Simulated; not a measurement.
## Gradients around a point defect in TiO2 with phosphorus replacing Ti

Defect: phosphorus replacing Ti, cell charge +1, 36 atoms; a supercell of TiO2 (rutile type, P4_2/mnm) built from a structure deposited in the COD, with the ions relaxed around the defect (PBE).

```cif
data_Ti11PO24
_symmetry_space_group_name_H-M 'Pmmm'
_symmetry_Int_Tables_number 47
_cell_length_a 6.4944
_cell_length_b 6.4944
_cell_length_c 8.8722
_cell_angle_alpha 90.000
_cell_angle_beta 90.000
_cell_angle_gamma 90.000
loop_
_atom_site_label
_atom_site_type_symbol
_atom_site_symmetry_multiplicity
_atom_site_Wyckoff_symbol
_atom_site_fract_x
_atom_site_fract_y
_atom_site_fract_z
P P 1 a 0.0000 0.0000 0.0000
Ti2 Ti 2 q 0.0000 0.0000 0.3321
Ti4 Ti 1 f 0.5000 0.5000 0.0000
Ti5 Ti 2 t 0.5000 0.5000 0.3325
Ti7 Ti 2 s 0.5000 0.0000 0.1658
Ti8 Ti 1 d 0.5000 0.0000 0.5000
Ti10 Ti 2 r 0.0000 0.5000 0.1622
Ti11 Ti 1 g 0.0000 0.5000 0.5000
O13 O 2 i 0.2888 0.0000 0.0000
O14 O 4 w 0.3028 0.0000 0.3317
O16 O 2 k 0.8041 0.5000 0.0000
O17 O 4 x 0.8073 0.5000 0.3299
O19 O 4 v 0.5000 0.3039 0.1665
O20 O 2 p 0.5000 0.3039 0.5000
O22 O 4 u 0.0000 0.8210 0.1429
O23 O 2 n 0.0000 0.8063 0.5000
```

One atom of each set is listed.

Method: Kohn–Sham DFT, r2SCAN, plane waves and PAW, scalar-relativistic, 500 eV cutoff, Γ-centred 3×3×2 k-points, Fermi–Dirac smearing 0.01 eV, cell charge +1.

Conventions: |V_zz| ≥ |V_yy| ≥ |V_xx|, η = (V_xx − V_yy)/V_zz, C_Q = eQV_zz/h.

Moments used: Q(17O) = -25.58 mb; Q(47Ti) = 302.0 mb. A dash for C_Q marks nuclei without such a moment.

The last gradient column comes from a run on the pure host: its own cell of 6 atoms at the same lattice, r2SCAN, 7×7×11 k-points, ions relaxed with PBE. Small differences can come from the two k-meshes.

Problem. List the sites by distance from the defect with their parameters.

Solution. The run is not spin-polarised.

```tsv
site	atoms alike	distance (Å)	V_zz (10²¹ V/m²)	η	C_Q (MHz)	V_zz (η) in the pure host
P	1	0.00	4.74	0.03	–	Ti -2.05 (0.10)
O22	4	1.72	10.47	0.61	-6.47	-2.66 (0.88)
O13	2	1.88	10.37	0.43	-6.41	-2.66 (0.88)
Ti2	2	2.95	4.64	0.12	33.9	-2.05 (0.10)
O16	2	3.49	2.41	0.88	-1.49	-2.66 (0.88)
O14	4	3.54	-2.77	0.91	1.71	-2.66 (0.88)
Ti8	1	5.50	1.45	0.79	10.6	-2.05 (0.10)
O20	2	5.84	2.21	0.97	-1.37	-2.66 (0.88)
```

The nearest sites are listed, then the nearest (where missing) and the farthest of each element: 8 of 16 sites, with |V_zz| up to 7.22 on the others.

Against the pure host, among the host's own atoms, the gradient tensor moves most on O22 at 1.72 Å, by 9.41 along its most changed direction (V_zz from -2.66 to 10.47, now along another axis); on O20, the farthest listed (5.84 Å), it moves by 0.48. On O22, O13, Ti2, O16, Ti8 and O20 the largest value lies along another axis than in the host, so the two V_zz can't be compared directly.

The impurity has 6 O at 1.72–1.88 Å.

The defect repeats with the cell of 36 atoms, so it feels its images. O16, Ti8 and O20 lie about as near to a second image as to the first, so V_zz and η there (zeros too) aren't those beside a lone defect. The relaxation keeps the site symmetry mmm of the start, so the impurity can't leave its site; a start off the site could end lower. A uniform background compensates the cell's charge. Where η is near 1 the sign of V_zz means little.

The run took 2.3 min of wall time (2.3 min of CPU time) and 1.6 GiB at its peak, on 1 thread of Arm Neoverse V1 (aarch64; 8 cores open to the job, memory cap 3.0 GiB, no GPU), a shared host with a load of 0.8 a core.
